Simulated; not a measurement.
## NiAs-type NiBi

Level of theory: DFT, PBE, scalar-relativistic, collinear spin; plane waves to 420 eV with PAW datasets, Γ-centred 10×10×6 mesh, 0.05 eV Gaussian smearing. The datasets are the program's generated set soft_2.

```xyz
4
Lattice="4.1817 0.0000 0.0000 -2.0909 3.6215 0.0000 0.0000 0.0000 5.2467" Properties=species:S:1:pos:R:3 pbc="T T T"
Ni    0.0000    0.0000    0.0000
Ni    0.0000    0.0000    2.6233
Bi    0.0000    2.4143    1.3117
Bi    2.0909    1.2072    3.9350
```

The start was a prototype's sites filled with these elements, not a measured cell.

Magnetic state: non-magnetic, site spin moments none.

The cell above was scaled in volume, and shape and atoms were relaxed at each volume within its symmetry. Energies are counted from the cell above.

The cell is relaxed to zero pressure at this level.

```csv
V (Å³/atom),ΔE (meV/atom),P from the stress (GPa)
18.771,19.01,5.96
19.069,9.70,4.13
19.467,2.30,1.94
19.864,0.00,0.00
20.261,2.21,-1.72
20.658,8.44,-3.26
21.254,24.42,-5.26
21.850,47.23,-6.92
```

Problem. Do the energies and the pressures agree? Compare −ΔE/ΔV between neighbouring points (1 meV/Å³ = 0.1602 GPa) with the mean of their pressures.

Solution. 
| interval (Å³/atom) | −ΔE/ΔV (GPa) | mean P (GPa) |
| --- | --- | --- |
| 18.77 to 19.07 | 5.0 | 5.0 |
| 19.07 to 19.47 | 3.0 | 3.0 |
| 19.47 to 19.86 | 0.9 | 1.0 |
| 19.86 to 20.26 | -0.9 | -0.9 |
| 20.26 to 20.66 | -2.5 | -2.5 |
| 20.66 to 21.25 | -4.3 | -4.3 |
| 21.25 to 21.85 | -6.1 | -6.1 |
They differ by 0.05 GPa at most.

Problem. What do the two routes give for V0, B0 and B0′?

Solution. A third-order Birch–Murnaghan fit of the energies: V0 = 19.86 Å³/atom, B0 = 91 GPa, B0′ = 4.8. A polynomial of P in ln V, with B = −dP/d ln V at P = 0: V0 = 19.86 Å³/atom, B0 = 92 GPa, B0′ = 4.9.

B0·V0 = 91.4 GPa × 19.86 Å³ = 11.33 eV/atom sets the scale: near the minimum ΔE ≈ ½ B0 V0 x², with x = V/V0 − 1, and a pressure of 0.9 GPa squeezes the volume by about 1 %. At the ends of the curve: x = −5.5 % predicts 17.0 meV/atom and the run gives 19.0; x = +10.0 % predicts 56.8 meV/atom and the run gives 47.2. Compression costs more and expansion less than the parabola says, since the crystal stiffens as it shrinks; B0′ measures that.

Spin–orbit coupling, which matters for such heavy elements, is left out. The run is a metal.

Timing: 8 of the runs behind this (inputs of 4 atoms) needed 29 to 74 s of wall time each (median 35 s), on 2 threads of Arm Neoverse V1. Launch command: `dft run input.yaml --threads 2 --pin off --max-ram 2662MiB --backend cpu --events-out ev --progress --plain --runs-dir out`. The hosts were shared with other jobs. The program was a development build.
